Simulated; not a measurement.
input.yaml

```yaml
crystal:
  lattice:
    - [2.8032800759, 0.0, 0.0]
    - [-1.4016400379, 2.4277117596, 0.0]
    - [0.0, 0.0, 4.6851305719]
  atoms:
    - { symbol: Pd, position: [0.3333333333, 0.6666666667, 0.25] }
    - { symbol: Pd, position: [0.6666666667, 0.3333333333, 0.75] }
hamiltonian:
  xc: lda
  pseudopotentials:
    kind: paw
    paw:
      Pd: "pseudopotentials/Pd.paw"
basis:
  ecutwfc: 420
  fft_grid_basis: typed
kpoints:
  mp_grid: { grid: [15, 15, 8], shift: [0, 0, 0] }
magnetization:
  spin_polarized: false
scf:
  occupations: { method: fermi_dirac, width: 0.1 }
  lower_state_search: "off"
output:
  stress: true
  write_density: true
  write_potential: true
  elf: true
  volumetric_format: npy
```

Output

```
Warning: the record states the generating functional pbe (its physics header spells it `PBE`), which answers neither for hamiltonian.xc's functional nor for the lda family's — results may be inconsistent (PPs are generated against a specific XC)
Engine: dft, x86_64-unknown-linux-gnu
Pseudopotentials: kind: paw
Pseudopotential: Pd, paw, valence charge 18, recommended cutoff 420 eV (normal) 
Functional definition: SPW92
  exchange = slater_x
  correlation = pw_c
Crystal: 2 atoms, lattice volume = 31.885 Å³
Basis set: ecut = 420 eV, 627 PW (Γ)
Bands: 22, of which v1, the nominal top of the filled ones, is band 18 counted from 1 (17 counted from 0)
Symmetry: 24 space group operations
Space group: P63/mmc (ITA 194), of the structure as read, at distance tolerance 3.2e-5 Å
k-points: 135 of 1800
Non-local potential: Pd, projectors of the file, l = 0: 2, l = 1: 2, l = 2: 2, l = 3: 1
PAW form: soft (Blöchl's): semilocal exchange-correlation on the pseudo side does not see the compensation charge
PAW frozen core: Pd, regenerated for the run's functional, and the local potential with it (the file was generated under x = pbe(κ = 0.804, μ = 0.2195149727645171), c = pbe(β = 0.06672455060314922))
PAW one-centre angular grid: Pd, 590 points (default); XC on 64 Gauss nodes
Initial density: superposition of atomic densities (neutral atoms: chi_scale 0, normalization atom), corrected by the library's trained network
Initial wavefunctions: pseudopotential atomic-orbital guess
Functional: x = slater, c = lda
SCF iter   1: F=—  HF=-13688.955848 eV  |F-HF|=—  |Δ(HF+E_count)|=         —  Δρ=1.36e-2  dr2=4.97e-2  ethr=1.77e-3  ⟨swp⟩=5.0  Hψ=13250  notcnv=0
SCF iter   2: F=—  HF=-13688.945158 eV  |F-HF|=—  |Δ(HF+E_count)|=   1.07e-2  Δρ=5.61e-3  dr2=7.97e-3  ethr=1.38e-4  ⟨swp⟩=1.1  Hψ=4167  notcnv=0
SCF iter   3: F=—  HF=-13688.942885 eV  |F-HF|=—  |Δ(HF+E_count)|=   2.27e-3  Δρ=9.71e-4  dr2=2.04e-4  ethr=2.21e-5  ⟨swp⟩=2.1  Hψ=3801  notcnv=0
SCF iter   4: F=—  HF=-13688.942836 eV  |F-HF|=—  |Δ(HF+E_count)|=   4.88e-5  Δρ=1.78e-4  dr2=5.59e-6  ethr=5.67e-7  ⟨swp⟩=2.2  Hψ=3904  notcnv=0
SCF iter   5: F=—  HF=-13688.942835 eV  |F-HF|=—  |Δ(HF+E_count)|=   7.19e-7  Δρ=3.49e-5  dr2=3.34e-7  ethr=1.55e-8  ⟨swp⟩=2.2  Hψ=5375  notcnv=0
SCF iter   6: F=-13688.942835 eV  HF=-13688.942835 eV  |F-HF|=3.91e-9  |Δ(HF+E_count)|=   3.71e-8  Δρ=8.50e-6  dr2=1.67e-8  ethr=2.78e-10  ⟨swp⟩=7.2  Hψ=17206  notcnv=0
SCF 1 converged in 6 iterations: F = -13688.942835 eV  dr2 = 1.67e-8
SCF converged after 6 iterations
Free energy (F): -13688.942835 eV
Harris-Foulkes:  -13688.942835 eV  (|F-HF|=3.91e-9)
Internal energy: -13688.797910 eV  (E = F + TS)
E sigma→0 (E₀):  -13688.870373 eV
Entropy (-TS):   -0.144926 eV (-72.463 meV/atom)
Fermi energy:    17.498354 eV
--- Per-component energies (eV) ---
  E_band       = -346.153114
  E_kinetic    = 1023.023813
  E_local      = -3722.392208  (includes V_loc(G=0)·N_el)
  E_nonlocal   = 446.272560
  E_hartree    = 1495.173378
  E_xc         = -333.375036
  E_vxc        = -420.066541  (∫ρ·V_xc dr)
  E_paw        = -7245.355456  (= ΣΔE_a)
  E_vpaw       = -663.338331  (= ΣTr[D̂ρ^β])
  E_aug_tail   = 0.000378  (compensation charges beyond the density's cutoff)
  E_ewald      = -5353.506806
  E_core_change = 1.361468  (= ΣΔE_core)
  E_smearing   = -0.144926  (= −TS)
  E_closure    = 0.000000  (closes the sum)
  Σ components = -13688.942835   (vs F -13688.942835, Δ=0.00e0)
--- Stress (GPa, compression-positive) ---
      -18.552498       0.000000      -0.000000
        0.000000     -18.552498       0.000000
       -0.000000       0.000000     -18.524168
  P = ⅓ Tr σ = -18.5431 GPa (-185.431 kbar)
--- Band table (eV; the first three rows and the last of 135) ---
  k-point 0: bands = ["-66.2743", "-66.2398", "-32.1445", "-31.9302", "-31.9302", "-31.8905", "-31.8905", "-31.8525", "10.7785", "12.6635", "14.8127", "15.0308", "15.0308", "15.3395", "15.3395", "15.9936", "15.9936", "17.2613", "17.2613", "18.3771", "23.7417", "34.3905"]
  k-point 1: bands = ["-66.2730", "-66.2412", "-32.1336", "-31.9287", "-31.9287", "-31.8921", "-31.8921", "-31.8637", "10.9064", "12.6805", "14.7803", "15.0020", "15.0020", "15.3016", "15.3016", "16.0855", "16.0855", "17.2444", "17.2444", "17.7787", "24.5462", "34.1237"]
  k-point 2: bands = ["-66.2692", "-66.2449", "-32.1023", "-31.9244", "-31.9244", "-31.8964", "-31.8964", "-31.8958", "11.2727", "12.7065", "14.7062", "14.9566", "14.9566", "15.2054", "15.2054", "16.3100", "16.3100", "16.6054", "17.1813", "17.1813", "26.3480", "33.6016"]
  k-point 134: bands = ["-66.2250", "-66.2250", "-32.1303", "-32.1303", "-32.0917", "-32.0917", "-31.9235", "-31.9235", "13.8242", "13.8242", "14.2384", "14.2384", "14.9647", "14.9647", "15.8485", "15.8485", "17.3111", "17.3111", "24.0848", "24.0848", "25.7910", "25.7910"]
```

Command:

```sh
dft run input.yaml --threads 2 --pin off --max-ram 5120MiB --backend cpu --events-out ev --progress --plain --runs-dir out
```

On 2 threads of Intel(R) Xeon(R) 6975P-C (Granite Rapids) (shared host) this took about 1.8 s of wall time and 3.2 s of CPU time.
